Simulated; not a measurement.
# B4W: the cost of one run

Computed with an electronic-structure code (DFT PBE, scalar-relativistic, plane waves, PAW, unless a step's input says otherwise).

1 further run of the same task is left out (it didn't finish).

### Step 1. The system as given

It takes space group Im-3m (No. 229, cubic). The conventional cell has a = 4.586 Å, b = 4.586 Å, c = 4.586 Å, α = 90.00°, β = 90.00°, γ = 90.00°. B (site symmetry -3m) is surrounded by 2 W at 1.99 Å. Around W (site symmetry m-3m) lie 8 B at 1.99 Å.

Structure file:

```cif
data_structure
_symmetry_space_group_name_H-M 'P 1'
_symmetry_Int_Tables_number 1
_cell_length_a 3.9714
_cell_length_b 3.9714
_cell_length_c 3.9714
_cell_angle_alpha 109.471
_cell_angle_beta 109.471
_cell_angle_gamma 109.471
_cell_volume 48.22
loop_
_atom_site_label
_atom_site_type_symbol
_atom_site_fract_x
_atom_site_fract_y
_atom_site_fract_z
_atom_site_occupancy
B1 B 0.50000 0.50000 0.50000 1
B2 B 0.00000 0.00000 0.50000 1
B3 B 0.00000 0.50000 0.00000 1
B4 B 0.50000 0.00000 0.00000 1
W1 W 0.00000 0.00000 0.00000 1
```

The cell is invented: random cell by space group and Wyckoff sites (Im-3m, No. 229). The dimensions are guesses.

### Step 2. Probe: one point on a coarse mesh

The input, input.yaml:

```yaml
crystal:
  lattice:
    - [-2.29286916, 2.29286916, 2.29286916]
    - [2.29286916, -2.29286916, 2.29286916]
    - [2.29286916, 2.29286916, -2.29286916]
  atoms:
    - { symbol: B, position: [0.5, 0.5, 0.5] }
    - { symbol: B, position: [0.0, 0.0, 0.5] }
    - { symbol: B, position: [0.0, 0.5, 0.0] }
    - { symbol: B, position: [0.5, 0.0, 0.0] }
    - { symbol: W, position: [0.0, 0.0, 0.0] }
basis:
  ecutwfc: 420
kpoints:
  mp_grid: { grid: [6, 6, 6] }
hamiltonian:
  xc: pbe
scf:
  occupations: { method: gaussian, width: 0.1 }
  lower_state_search: "off"
output:
  forces: true
  stress: true
  eigenvalues: true
```

Launch:

```console
> dft run input.yaml --threads 1 --pin off --max-ram 2048MiB --backend cpu --events-out ev --progress --plain --runs-dir out
```

Q: Estimate wall time and peak memory on 1 thread of Arm Neoverse V1, shared host.

About 1.2 s, with a peak of 0.28 GiB.
